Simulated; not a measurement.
These are results of DFT PBE, scalar-relativistic, plane waves, PAW, not measurements. All cells share a 420 eV cutoff and Γ-centred k meshes spaced at most about 0.3 Å⁻¹ (about 0.25 or finer for metals, 2π included). Spin is collinear in cells that carry moments; the others ran without spin or lost their moments.

All energies are static (0 K, no zero-point motion).

Task: Which of these relaxed structures of Y₃Ti is the lowest in energy?
A. (no moments) Space group I4/mmm (No. 139), tetragonal, a = 4.837 Å, c = 9.566 Å. Y on a site of symmetry 4/mmm has 8 Y at 3.40 Å and 4 Ti at 3.42 Å; Y on a site of symmetry -4m2 is surrounded by 4 Ti at 3.40 Å and 8 Y at 3.40–3.42 Å; Ti has 12 Y at 3.40–3.42 Å.
B. (parallel moments up to 1.8 μB) Space group Fm-3m (No. 225), cubic, a = 7.721 Å. Y on a site of symmetry m-3m is surrounded by 8 Y at 3.34 Å and 6 Ti at 3.86 Å; Y on a site of symmetry -43m is surrounded by 4 Ti at 3.34 Å, 4 Y at 3.34 Å and 6 Y at 3.86 Å; around Ti lie 8 Y at 3.34 Å and 6 Y at 3.86 Å.
C. (no moments) Space group Pm-3n (No. 223), cubic, a = 6.157 Å. Y has 2 Y at 3.08 Å, 4 Ti at 3.44 Å and 8 Y at 3.77 Å; Ti has 12 Y at 3.44 Å.

Result: A. The next of these, B, lies 42 meV/atom higher. Forms: A TiAl3 (D0_22) type, I4/mmm; B BiF3 (D0_3) type, Fm-3m; C A15 type, Pm-3n. Counting all near atoms (those within 1.25 times the shortest distance at each site; a plus sign parts nearer from farther groups): A has Y 12, Ti 12; B has Y 8+6, Ti 8+6; C has Y 2+12, Ti 12. All come from invented guesses. Even the lowest of the cells shown lies +0.22 eV/atom against the elements.

The magnetic state reached may not be the lowest. Cells relaxed within their symmetry can be saddle points. Some structure types and database cells were kept out of the candidates from the start, so a known form may be missing.
